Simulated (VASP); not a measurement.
# InP (F-43m) in VASP: settings compared

The runs below take InP through single point, with r2SCAN, r2SCAN+D4.

Program: VASP 6.6.1. These are calculated values, not measurements. Logs are shortened: lines on timing, memory, paths and dates and some standing lists are left out, and cuts for length are marked.

**What was measured.**

From a printed reference work, data compilation, for a bulk crystal of InP at 1.6 K: band gap 1.4236 eV (direct).

The runs below are set against these values where they give the same quantity.

### 1 The cell of the first run

It takes space group F-43m (No. 216, cubic). The conventional cell has a = 5.908 Å, b = 5.908 Å, c = 5.908 Å, α = 90.00°, β = 90.00°, γ = 90.00°. Within 3.4 Å of In (site symmetry -43m) lie 4 P at 2.56 Å. Within 3.4 Å of P (site symmetry -43m) lie 4 In at 2.56 Å.

### 2 Single point, r2SCAN

The input, POSCAR:

```
InP
1.0
    0.0000000000      2.9538133435      2.9538133435
    2.9538133435      0.0000000000      2.9538133435
    2.9538133435      2.9538133435      0.0000000000
In P
1 1
Direct
    0.0000000000      0.0000000000      0.0000000000
    0.2500000000      0.2500000000      0.2500000000
```

The input, INCAR.step1:

```
SYSTEM = InP
ALGO = Normal
EDIFF = 1E-5
ENCUT = 550
GGA = PE
GGA_COMPAT = .False.
ISMEAR = 1
LASPH = .True.
LCHARG = .False.
LREAL = .False.
LWAVE = .True.
NBANDS = 16
NELM = 120
PREC = Accurate
SIGMA = 0.2
```

The input, INCAR.step2:

```
SYSTEM = InP
ALGO = Normal
EDIFF = 1E-6
ENCUT = 550
GGA_COMPAT = .False.
ISIF = 2
ISMEAR = 1
ISTART = 1
LASPH = .True.
LCHARG = .True.
LELF = .True.
LMIXTAU = .True.
LREAL = .False.
LVHAR = .True.
LWAVE = .False.
METAGGA = R2SCAN
NBANDS = 16
NELM = 120
PREC = Accurate
SIGMA = 0.2
```

The input, KPOINTS:

```
k-points
0
Gamma
  6 6 6
  0 0 0
```

Potentials or basis: VASP PAW PBE potentials, release 64 (In_d, P).

Launch:

```bash
> cat potpaw_PBE.64/In_d/POTCAR potpaw_PBE.64/P/POTCAR > POTCAR
> cp INCAR.step1 INCAR
> mpirun -np 1 vasp_std > vasp.out
> cp INCAR.step2 INCAR
> mpirun -np 1 vasp_std > vasp.out
```

OUTCAR:

```text
SYSTEM = InP
   EDIFF = 1E-6
   ENCUT = 550
   ISIF = 2
   ISMEAR = 1
   ISTART = 1
   LASPH = .True.
   LREAL = .False.
   METAGGA = R2SCAN
   NELM = 120
   PREC = Accurate

 ion  position               nearest neighbor table
   1  0.000  0.000  0.000-   2 2.56   2 2.56   2 2.56   2 2.56
   2  0.250  0.250  0.250-   1 2.56   1 2.56   1 2.56   1 2.56

  LATTYP: Found a face centered cubic cell.
 ALAT       =     5.9076266870

  Lattice vectors:

 A1 = (   0.0000000000,   2.9538133435,   2.9538133435)
 A2 = (   2.9538133435,   0.0000000000,   2.9538133435)
 A3 = (   2.9538133435,   2.9538133435,   0.0000000000)

Analysis of symmetry for initial positions (statically):
=====================================================================
 Subroutine PRICEL returns:
 Original cell was already a primitive cell.

 Routine SETGRP: Setting up the symmetry group for a
 face centered cubic supercell.

 Subroutine GETGRP returns: Found 24 space group operations
 (whereof 24 operations were pure point group operations)
 out of a pool of 48 trial point group operations.

The static configuration has the point symmetry T_d .

Analysis of symmetry for dynamics (positions and initial velocities):
=====================================================================
 Subroutine PRICEL returns:
 Original cell was already a primitive cell.

 Routine SETGRP: Setting up the symmetry group for a
 face centered cubic supercell.

 Subroutine GETGRP returns: Found 24 space group operations
 (whereof 24 operations were pure point group operations)
 out of a pool of 48 trial point group operations.

The dynamic configuration has the point symmetry T_d .

 Subroutine INISYM returns: Found 24 space group operations
 (whereof 24 operations are pure point group operations),
 and found     1 'primitive' translations

----------------------------------------------------------------------------------------

                                     Primitive cell

  volume of cell :      51.5441

  direct lattice vectors                    reciprocal lattice vectors
     0.000000000  2.953813343  2.953813343    -0.169272714  0.169272714  0.169272714
     2.953813343  0.000000000  2.953813343     0.169272714 -0.169272714  0.169272714
     2.953813343  2.953813343  0.000000000     0.169272714  0.169272714 -0.169272714

  length of vectors
     4.177322891  4.177322891  4.177322891     0.293188940  0.293188940  0.293188940

  position of ions in fractional coordinates (direct lattice)
     0.000000000  0.000000000  0.000000000
     0.250000000  0.250000000  0.250000000

  ion indices of the primitive-cell ions
   primitive index   ion index
                 1           1
                 2           2

----------------------------------------------------------------------------------------

 KPOINTS: k-points

Automatic generation of k-mesh.
 Grid dimensions read from file:
 generate k-points for:    6    6    6

 Generating k-lattice:

  Cartesian coordinates                     Fractional coordinates (reciprocal lattice)
    -0.028212119  0.028212119  0.028212119     0.166666667  0.000000000  0.000000000
     0.028212119 -0.028212119  0.028212119     0.000000000  0.166666667  0.000000000
     0.028212119  0.028212119 -0.028212119     0.000000000  0.000000000  0.166666667

  Length of vectors
     0.048864823  0.048864823  0.048864823

  Shift w.r.t. Gamma in fractional coordinates (k-lattice)
     0.000000000  0.000000000  0.000000000

 Subroutine IBZKPT returns following result:
 ===========================================

 Found     16 irreducible k-points:

 Following reciprocal coordinates:
            Coordinates               Weight
  0.000000  0.000000  0.000000      1.000000
  0.166667  0.000000  0.000000      8.000000
  0.333333  0.000000  0.000000      8.000000
  0.500000  0.000000  0.000000      4.000000
  0.166667  0.166667  0.000000      6.000000
  0.333333  0.166667  0.000000     24.000000
[... 8 lines left out ...]
 -0.333333  0.333333  0.166667     24.000000
 -0.333333  0.500000  0.166667     12.000000
   k-points           NKPTS =     16   k-points in BZ     NKDIM =     16   number of bands    NBANDS=     16
   number of dos      NEDOS =    301   number of ions     NIONS =      2
   total plane-waves  NPLWV =  32768
   dimension x,y,z NGX =    32 NGY =   32 NGZ =   32
   dimension x,y,z NGXF=    64 NGYF=   64 NGZF=   64
   ions per type =               1   1
   NGX,Y,Z   is equivalent  to a cutoff of  12.74, 12.74, 12.74 a.u.
   NGXF,Y,Z  is equivalent  to a cutoff of  25.47, 25.47, 25.47 a.u.
 SYSTEM =  InP
   PREC   = accura    normal or accurate (medium, high low for compatibility)
   ISTART =      1    job   : 0-new  1-cont  2-samecut
   ICHARG =      0    charge: 1-file 2-atom 10-const
   ISPIN  =      1    spin polarized calculation?
   LNONCOLLINEAR =      F non collinear calculations
   LSORBIT =      F    spin-orbit coupling
   LASPH  =      T    aspherical Exc in radial PAW
   ENCUT  =  550.0 eV  40.42 Ry    6.36 a.u.   7.99  7.99  7.99*2*pi/ulx,y,z
   NELM   =    120;   NELMIN=  2; NELMDL=  0     # of ELM steps
   EDIFF  = 0.1E-05   stopping-criterion for ELM
   LREAL  =      F    real-space projection
   EDIFFG = 0.1E-04   stopping-criterion for IOM
   NSW    =      0    number of steps for IOM
   IBRION =     -1    ionic relax: 0-MD 1-quasi-New 2-CG
   NFREE  =      0    steps in history (QN), initial steepest desc. (CG)
   ISIF   =      2    stress and relaxation
   ISYM   =      2    0-nonsym 1-usesym 2-fastsym
   POTIM  = 0.5000    time-step for ionic-motion
   TEBEG  =    0.0;   TEEND  =   0.0 temperature during run
   PSTRESS=    0.0 pullay stress
   NELECT =      18.0000    total number of electrons
   NUPDOWN=      -1.0000    fix difference up-down
   EMIN   =  10.00;   EMAX   =-10.00  energy-range for DOS
   EFERMI =   0.00;   METHOD = LEGACY
   ISMEAR =     1;   SIGMA  =   0.20  broadening in eV -4-tet -1-fermi 0-gaus
   EFERMI_NEDOS =   21; number of points for ismear=-14 and -15
   IALGO  =     38    algorithm
   IMIX   =      4    mixing-type and parameters
     AMIX     =   0.40;   BMIX     =  1.00
     AMIX_MAG =   1.60;   BMIX_MAG =  1.00
  volume/ion in A,a.u.               =      25.77       173.92
  Fermi-wavevector in a.u.,A,eV,Ry     =   1.152850  2.178570 18.082986  1.329062
  Thomas-Fermi vector in A             =   2.289498
   LORBIT       =      0    0 simple, 1 ext, 2 COOP (PROOUT), +10 PAW based schemes
   METAGGA = R2SCAN    functional components
   LHFCALC =     F    Hartree Fock is set to
   AEXX    =    0.0000 exact exchange contribution
   IVDW    =     0    specifies the selected vdW correction
   LEPSILON=     F    determine dielectric tensor
   LRPA    =     F    only Hartree local field effects (RPA)
 non-spin polarized calculation
 Methfessel and Paxton  Order N= 1 SIGMA  =   0.20
  energy-cutoff  :      550.00
  volume of cell :       51.54
 maximum number of plane-waves:      1527
   NGX = 15   NGY = 15   NGZ = 15

 number of electron      18.0000009 magnetization

 Free energy of the ion-electron system (eV)
  ---------------------------------------------------
  ext. energy  EPLUGINS =         0.00000000
  ---------------------------------------------------
  free energy    TOTEN  =       -32.28854477 eV

  energy without entropy =      -32.28885391  energy(sigma->0) =      -32.28864782

 E-fermi :   4.9144     XC(G=0):  -9.7687

 val. band max:        4.7585392924   @ k =   0.0000   0.0000   0.0000
 cond. band min:       5.7871228038   @ k =   0.0000   0.0000   0.0000
 fundamental gap:      1.0285835114
 Fermi energy:         4.9143563802

 k-point     1 :       0.0000    0.0000    0.0000
  band No.  band energies     occupation
      1      -9.8591      2.00000
      2      -9.8591      2.00000
      3      -9.8591      2.00000
      4      -9.6927      2.00000
      5      -9.6927      2.00000
      6      -7.0765      2.00000
[... 8 lines left out ...]
     15      14.6399      0.00000
     16      14.6399      0.00000

 k-point     2 :       0.1667    0.0000    0.0000
  band No.  band energies     occupation
      1      -9.8921      2.00000
      2      -9.8466      2.00000
      3      -9.8466      2.00000
      4      -9.6922      2.00000
      5      -9.6922      2.00000
      6      -6.7584      2.00000
[... 8 lines left out ...]
     15      13.8042      0.00000
     16      14.6949      0.00000

 k-point     3 :       0.3333    0.0000    0.0000
  band No.  band energies     occupation
      1      -9.9529      2.00000
      2      -9.8260      2.00000
      3      -9.8260      2.00000
      4      -9.6864      2.00000
      5      -9.6864      2.00000
      6      -5.9450      2.00000
[... 8 lines left out ...]
     15      14.3165      0.00000
     16      14.3165      0.00000

 k-point     4 :       0.5000    0.0000    0.0000
  band No.  band energies     occupation
      1      -9.9812      2.00000
      2      -9.8184      2.00000
      3      -9.8184      2.00000
      4      -9.6805      2.00000
      5      -9.6805      2.00000
      6      -5.3503      2.00000
[... 8 lines left out ...]
     15      15.9328      0.00000
     16      15.9328      0.00000
[... 172 lines left out ...]
 k-point    14 :       0.5000    0.3333    0.1667
  band No.  band energies     occupation
      1      -9.9961      2.00000
      2      -9.8030      2.00000
      3      -9.7858      2.00000
      4      -9.7114      2.00000
      5      -9.6748      2.00000
      6      -5.3153      2.00000
[... 8 lines left out ...]
     15      16.3962      0.00000
     16      17.0755      0.00000

 k-point    15 :      -0.3333    0.3333    0.1667
  band No.  band energies     occupation
      1     -10.0069      2.00000
      2      -9.8026      2.00000
      3      -9.7746      2.00000
      4      -9.7064      2.00000
      5      -9.6793      2.00000
      6      -4.8448      2.00000
[... 8 lines left out ...]
     15      16.4115      0.00000
     16      16.8848      0.00000

 k-point    16 :      -0.3333    0.5000    0.1667
  band No.  band energies     occupation
      1     -10.0261      2.00000
      2      -9.7855      2.00000
      3      -9.7601      2.00000
      4      -9.7217      2.00000
      5      -9.6708      2.00000
      6      -4.6440      2.00000
[... 8 lines left out ...]
     15      16.5472      0.00000
     16      17.3017      0.00000

------------------------ aborting loop because EDIFF is reached ----------------------------------------

  FORCE on cell =-STRESS in cart. coord.  units (eV):
  Direction    XX          YY          ZZ          XY          YZ          ZX
  --------------------------------------------------------------------------------------
  -------------------------------------------------------------------------------------
  Total       -0.0385727     -0.0385727     -0.0385727      0.0000000      0.0000000     -0.0000000
  in kB       -1.1989789     -1.1989789     -1.1989789      0.0000000      0.0000000     -0.0000000
  external PRESSURE =      -1.1989789 kB  Pullay stress =       0.0000000 kB

 VOLUME and BASIS-vectors are now :
 -----------------------------------------------------------------------------
  energy-cutoff  :      550.00
  volume of cell :       51.54
      direct lattice vectors                 reciprocal lattice vectors
     0.000000000  2.953813343  2.953813343    -0.169272714  0.169272714  0.169272714
     2.953813343  0.000000000  2.953813343     0.169272714 -0.169272714  0.169272714
     2.953813343  2.953813343  0.000000000     0.169272714  0.169272714 -0.169272714

 POSITION                                       TOTAL-FORCE (eV/Angst)
 -----------------------------------------------------------------------------------
      0.00000      0.00000      0.00000        -0.000000     -0.000000      0.000000
      1.47691      1.47691      1.47691         0.000000      0.000000     -0.000000
 -----------------------------------------------------------------------------------
    total drift:                               -0.000000     -0.000000     -0.000000

  FREE ENERGIE OF THE ION-ELECTRON SYSTEM (eV)
  ---------------------------------------------------
  free  energy   TOTEN  =       -32.2885447715 eV

  energy  without entropy=      -32.2888539076  energy(sigma->0) =      -32.28864782
```

It took 73 s on 1 thread of Intel Xeon 8481C, shared host; peak memory 0.18 GiB.

Results:

```yaml
Free_energy: -32.2885 eV
Pressure: -0.1 GPa
Band_gap_on_the_k_mesh: 1.03 eV
```

Caveat: the PAW data sets were made with another functional, which shifts forces and pressure a little; spin-orbit coupling is left out, which moves the levels of the heavy elements.

### 3 Single point, r2SCAN+D4

POSCAR is that of step 2.

The input, INCAR.step1:

```
PREC     = Accurate       # precision mode
ENCUT    = 550            # plane-wave cutoff, eV
ISMEAR   = 0              # smearing method
SIGMA    = 0.01           # smearing width, eV
LREAL    = False          # projectors in reciprocal space
LASPH    = True           # aspherical terms in the spheres
NELM     = 120            # most SCF steps
NBANDS   = 16             # bands
GGA      = PE             # functional
ALGO     = Normal         # electronic algorithm
EDIFF    = 1E-5           # SCF threshold, eV
LWAVE    = True           # write WAVECAR
LCHARG   = False          # write CHGCAR
GGA_COMPAT= False
```

The input, INCAR.step2:

```
PREC     = Accurate       # precision mode
ENCUT    = 550            # plane-wave cutoff, eV
EDIFF    = 1E-6           # SCF threshold, eV
ISMEAR   = 0              # smearing method
SIGMA    = 0.01           # smearing width, eV
LREAL    = False          # projectors in reciprocal space
LASPH    = True           # aspherical terms in the spheres
NELM     = 120            # most SCF steps
ALGO     = Normal         # electronic algorithm
ISIF     = 2              # what is computed and relaxed
LWAVE    = False          # write WAVECAR
LCHARG   = False          # write CHGCAR
METAGGA  = R2SCAN         # meta-GGA
LMIXTAU  = True         
IVDW     = 13             # dispersion correction
VDW_S6   = 1.0          
VDW_S8   = 0.6018749    
VDW_A1   = 0.51559235   
VDW_A2   = 5.77342911   
NBANDS   = 16             # bands
ISTART   = 1            
GGA_COMPAT= False
```

The input, KPOINTS:

```
regular mesh
0
Gamma
  6 6 6
```

Potentials or basis: VASP PAW PBE potentials, release 64 (In_d, P).

Launch:

```bash
> cat potpaw_PBE.64/In_d/POTCAR potpaw_PBE.64/P/POTCAR > POTCAR
> cp INCAR.step1 INCAR
> mpirun -np 1 vasp_std > vasp.out
> cp INCAR.step2 INCAR
> mpirun -np 1 vasp_std > vasp.out
```

Wall time 46 s (1 thread of Intel Xeon 8481C, shared host); peak memory 0.18 GiB.

It converged, with:

```yaml
Free_energy: -32.5219 eV
Pressure: -0.8 GPa
Band_gap_on_the_k_mesh: 1.03 eV
Dispersion_energy_per_atom: -0.117 eV
```

Levels at points of the mesh, in eV from the valence-band top:
```csv
k point,band 6,band 7,band 8,band 9,band 10,band 11,band 12,band 13
"(0.00, 0.00, 0.00)",-11.84,0.00,0.00,0.00,1.03,4.44,4.44,4.44
"(0.50, 0.00, 0.00)",-10.11,-5.75,-0.97,-0.97,1.80,5.15,5.15,7.49
"(0.50, 0.50, 0.00)",-9.46,-5.77,-2.33,-2.33,2.04,2.54,9.72,10.15
```

Caveat: the PAW data sets were made with another functional, which shifts forces and pressure a little; spin-orbit coupling is left out, which moves the levels of the heavy elements.

### 4 Single point, r2SCAN

POSCAR is that of step 3.

The input, INCAR.step1:

```
SYSTEM = InP
PREC = Accurate
ENCUT = 550
ISMEAR = -1
SIGMA = 0.05
LREAL = .False.
LASPH = .True.
NELM = 120
NBANDS = 16
GGA = PE
ALGO = Normal
EDIFF = 1E-5
LWAVE = .True.
LCHARG = .False.
GGA_COMPAT = .False.
```

The input, INCAR.step2:

```
SYSTEM = InP
PREC = Accurate
ENCUT = 550
EDIFF = 1E-6
ISMEAR = -1
SIGMA = 0.05
LREAL = .False.
LASPH = .True.
NELM = 120
ALGO = Normal
ISIF = 2
LWAVE = .False.
LCHARG = .True.
METAGGA = R2SCAN
LMIXTAU = .True.
LELF = .True.
LVHAR = .True.
NBANDS = 16
ISTART = 1
GGA_COMPAT = .False.
```

The input, KPOINTS:

```
regular mesh
0
Gamma
  6 6 6
  0 0 0
```

Launch:

```bash
> cat potpaw_PBE.64/In_d/POTCAR potpaw_PBE.64/P/POTCAR > POTCAR
> cp INCAR.step1 INCAR
> mpirun -np 1 vasp_std > vasp.out
> cp INCAR.step2 INCAR
> mpirun -np 1 vasp_std > vasp.out
```

It used 43 s of CPU time on 1 thread of Intel Xeon 8481C, on a shared host.

It converged, with:

```yaml
Free_energy: -32.2887 eV
Pressure: -0.1 GPa
Band_gap_on_the_k_mesh: 1.03 eV
```

Levels at points of the mesh, in eV from the valence-band top:
| k point | band 6 | band 7 | band 8 | band 9 | band 10 | band 11 | band 12 | band 13 |
| --- | --- | --- | --- | --- | --- | --- | --- | --- |
| (0.00, 0.00, 0.00) | -11.84 | 0.00 | 0.00 | 0.00 | 1.03 | 4.44 | 4.44 | 4.44 |
| (0.50, 0.00, 0.00) | -10.11 | -5.75 | -0.97 | -0.97 | 1.80 | 5.15 | 5.15 | 7.49 |
| (0.50, 0.50, 0.00) | -9.46 | -5.77 | -2.33 | -2.33 | 2.04 | 2.54 | 9.72 | 10.15 |

Caveat: the PAW data sets were made with another functional, which shifts forces and pressure a little; spin-orbit coupling is left out, which moves the levels of the heavy elements.

[end of part 1 of 2]
